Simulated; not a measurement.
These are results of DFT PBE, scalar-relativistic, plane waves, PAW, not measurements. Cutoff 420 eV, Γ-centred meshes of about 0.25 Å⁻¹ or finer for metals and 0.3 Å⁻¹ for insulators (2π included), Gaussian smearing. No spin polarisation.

Temperature and zero-point effects are left out.

Compare these two cells of Ti4Mo, each relaxed at this level.

A.

```yaml
crystal:
  lattice:
    - [0.00000, 2.40020, 11.35229]
    - [1.54938, 0.00000, 11.35229]
    - [1.54938, 2.40020, 0.00000]
  atoms:
    - { symbol: Ti, position: [0.59194, 0.59194, 0.40806] }
    - { symbol: Ti, position: [0.19870, 0.19870, 0.80130] }
    - { symbol: Ti, position: [0.40806, 0.40806, 0.59194] }
    - { symbol: Ti, position: [0.80130, 0.80130, 0.19870] }
    - { symbol: Mo, position: [0.00000, 0.00000, 0.00000] }
```

B.

```yaml
crystal:
  lattice:
    - [-2.99583, 2.99583, 2.36522]
    - [2.99583, -2.99583, 2.36522]
    - [2.99583, 2.99583, -2.36522]
  atoms:
    - { symbol: Ti, position: [0.62950, 0.18458, 0.81408] }
    - { symbol: Ti, position: [0.37050, 0.81542, 0.18592] }
    - { symbol: Ti, position: [0.81542, 0.62950, 0.44492] }
    - { symbol: Ti, position: [0.18458, 0.37050, 0.55509] }
    - { symbol: Mo, position: [0.00000, 0.00000, 0.00000] }
```

Question: Which is lower in energy, and by how much?

Answer: They are level within the accuracy (4 meV/atom apart, with A the lower in these runs). A has Ti and Mo ordered on bcc sites, space group Fmmm (No. 69), 16.9 Å³/atom and no gap on its mesh; B has space group I4/m (No. 87), 17.0 Å³/atom and no gap. Counting all near atoms (those within 1.25 times the shortest distance at each site; a slash parts the counts of unlike sites), A has Ti 12/14, Mo 14 and B has Ti 10, Mo 4. In A, Ti on its first site has 2 Mo at 2.60 Å, 6 Ti at 2.86–2.88 Å, 2 Ti at 3.10 Å, 2 Mo at 3.18 Å and 2 Ti at 3.41 Å; around Ti on its second site lie 8 Ti at 2.80–2.88 Å, 2 Ti at 3.10 Å and 4 Ti at 3.34–3.41 Å; around Mo lie 4 Ti at 2.60 Å, 4 Mo at 2.86 Å, 2 Mo at 3.10 Å and 4 Ti at 3.18 Å. In B, around Ti lie 1 Mo at 2.48 Å, 1 Ti at 2.70 Å, 8 Ti at 2.88–3.04 Å, 2 Mo at 3.13 Å and 2 Ti at 3.51 Å; around Mo lie 4 Ti at 2.48 Å and 8 Ti at 3.13 Å. Both come from trial cells of a structure search, whose lowest cell (I4/m, 16.9 Å³/atom) lies 68 meV/atom below the lower of the two.

The k mesh leaves some 4 meV/atom of noise in the energy of each metallic cell. Trial moments fell under 0.15 μB along the way in Fmmm and I4/m; another start might hold them. Cells relaxed within their symmetry can be saddle points. Some candidate types were left out of the draw beforehand, so a known form may be missing.

Wall times with 5 atoms in the input, where recorded: PBE single point (2 runs), 13 to 23 s each; PBE cell relaxation (3 runs), 40 s to 2.4 min each. They ran on one thread of Intel Xeon 6975P-C (Granite Rapids). Launch command: `dft run input.yaml --threads 1 --pin off --max-ram 2560MiB --backend cpu --events-out ev --progress --plain --runs-dir out`. This isn't a like-for-like benchmark. The hosts were shared, and the program was a development build.
